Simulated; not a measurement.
Input, command and steps of a relaxation.

```yaml
crystal:
  lattice:
    - [0.0, 2.939413907, 2.939413907]
    - [2.939413907, 0.0, 2.939413907]
    - [2.939413907, 2.939413907, 0.0]
  atoms:
    - { symbol: Ti, position: [0.25, 0.25, 0.25] }
    - { symbol: Ti, position: [0.75, 0.75, 0.75] }
    - { symbol: Ag, position: [0.0, 0.0, 0.0] }
basis:
  ecutwfc: 420
kpoints:
  mp_grid: { grid: [6, 6, 6] }
hamiltonian:
  xc: pbe
scf:
  occupations: { method: gaussian, width: 0.1 }
  lower_state_search: "off"
output:
  forces: true
  stress: true
  eigenvalues: true
relax:
  adjacent_minimum: "off"
  f_tol: 0.04
  max_steps: 70
  cell: { stress_tol: 0.4 }
```

```bash
dft run input.yaml --threads 1 --pin off --max-ram 2560MiB --backend cpu --events-out ev --progress --plain --runs-dir out
```

Method: DFT PBE, scalar-relativistic, plane waves, PAW.

Of 5 frames 5 are shown, positions in Å and forces in eV/Å; the SCF threshold varies from step to step. Steps run on the plane waves of an earlier cell, with a Pulay correction in the pressure. The basis is chosen afresh for the last frame, the zero of the energies, and at times for earlier ones too; energy and pressure step there, also at an unchanged geometry.

```xyz
3
Lattice="0.0000 2.9394 2.9394 2.9394 0.0000 2.9394 2.9394 2.9394 0.0000" Properties=species:S:1:pos:R:3:forces:R:3 pbc="T T T" step=1 free_energy_over_end_meV_per_atom=234.94 pressure_GPa=25.66
Ti    1.4697    1.4697    1.4697    0.0000    0.0000    0.0000
Ti    4.4091    4.4091    4.4091    0.0000    0.0000    0.0000
Ag    0.0000    0.0000    0.0000    0.0000    0.0000    0.0000
3
Lattice="0.0000 3.0827 3.0827 3.0827 0.0000 3.0827 3.0827 3.0827 0.0000" Properties=species:S:1:pos:R:3:forces:R:3 pbc="T T T" step=2 free_energy_over_end_meV_per_atom=11.88 pressure_GPa=4.29
Ti    1.5414    1.5414    1.5414    0.0000    0.0000    0.0000
Ti    4.6241    4.6241    4.6241    0.0000    0.0000    0.0000
Ag    0.0000    0.0000    0.0000    0.0000    0.0000    0.0000
3
Lattice="0.0000 3.1150 3.1150 3.1150 0.0000 3.1150 3.1150 3.1150 0.0000" Properties=species:S:1:pos:R:3:forces:R:3 pbc="T T T" step=3 free_energy_over_end_meV_per_atom=2.02 pressure_GPa=0.95
Ti    1.5575    1.5575    1.5575    0.0000    0.0000    0.0000
Ti    4.6725    4.6725    4.6725    0.0000    0.0000    0.0000
Ag    0.0000    0.0000    0.0000    0.0000    0.0000    0.0000
3
Lattice="0.0000 3.1253 3.1253 3.1253 0.0000 3.1253 3.1253 3.1253 0.0000" Properties=species:S:1:pos:R:3:forces:R:3 pbc="T T T" step=4 free_energy_over_end_meV_per_atom=1.50 pressure_GPa=-0.03
Ti    1.5626    1.5626    1.5626    0.0000    0.0000    0.0000
Ti    4.6879    4.6879    4.6879    0.0000    0.0000    0.0000
Ag    0.0000    0.0000    0.0000    0.0000    0.0000    0.0000
3
Lattice="0.0000 3.1253 3.1253 3.1253 0.0000 3.1253 3.1253 3.1253 0.0000" Properties=species:S:1:pos:R:3:forces:R:3 pbc="T T T" step=5 free_energy_over_end_meV_per_atom=0.00 pressure_GPa=0.15
Ti    1.5626    1.5626    1.5626    0.0000    0.0000    0.0000
Ti    4.6879    4.6879    4.6879    0.0000    0.0000    0.0000
Ag    0.0000    0.0000    0.0000    0.0000    0.0000    0.0000
```

The start puts this composition into another compound's structure type, which needn't suit it. At the end the space group is Fm-3m (tolerance 0.05 Å).

It took 6.5 s on 1 thread of Intel(R) Xeon(R) Platinum 8488C (Sapphire Rapids) (shared host), peak memory 0.38 GiB.

The k mesh is coarse.